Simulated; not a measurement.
# Bi started on a B site in zincblende BN, 64 atoms, charge +2

All numbers come from an electronic-structure code (PAW, plane waves, no spin–orbit coupling) at the single k point (¼, ¼, ¼) without its symmetry partners. The atoms were relaxed with PBEsol in a fixed cell; other functionals are single points on those atoms unless said otherwise. The valence top and gap of the host come from its small cell on a dense mesh, with the band extrema sought between the mesh points, lined up by the mean potential, PBEsol gap 4.30 eV, HSE06 gap 5.80 eV. The charge correction uses an assumed dielectric constant of 7.1.

Cell: a = 7.212 Å, b = 7.212 Å, c = 7.212 Å, α = 90.00°, β = 90.00°, γ = 90.00°.

Nearest atoms after relaxation, from the placed atom (for vacancies from the middle of the vacant sites): N at 1.93 Å, N at 1.93 Å, N at 1.93 Å, N at 1.93 Å, B at 2.65 Å, B at 2.65 Å, B at 2.65 Å, B at 2.66 Å.

Chemical potentials μ are those of reference phases of the elements at zero temperature by the same functional (the usual solids, diamond for C, grey Sn, and the molecules H2, N2, O2, F2, Cl2, Br2 and S8).

```csv
functional,E(defect) − E(host) − Σ nμ + q·E_VBM (eV),monopole (eV),alignment (eV),formation energy at E_F = VBM (eV),moment (μB),"wall time, shared host"
PBEsol,9.73,1.60,1.11,12.44,0 (no spin),23 s on 7 threads of Neoverse-V2 (relaxation)
HSE06,8.73,1.60,1.15,11.48,0 (no spin),49 s on 7 threads of Neoverse-V2
```

(1) How does the monopole term follow by hand for this cubic cell?

HSE06 one-electron levels near the gap (the ten most localised at most), from the host's valence top, not corrected for the charge's images:

```
level (eV)  spin  filling  atoms sharing it  element of the atom with most weight
      0.01  both     2.00              45.9                                spread
      0.01  both     2.00              45.9                                spread
      4.93  both     0.00               6.9                                    Bi
```

All elements are taken at their own reference at once; growth conditions shift these energies, within the limits that competing phases set.

One k point and a cell of this size can leave errors of several tenths of an eV in such numbers.

Results:

(1) q²·α·e²/(4πε₀)/(2εL) with the Madelung constant α = 2.837 and e²/4πε₀ = 14.40 eV·Å: 4 × 2.837 × 14.40 / (2 × 7.1 × 7.212) = 1.60 eV.
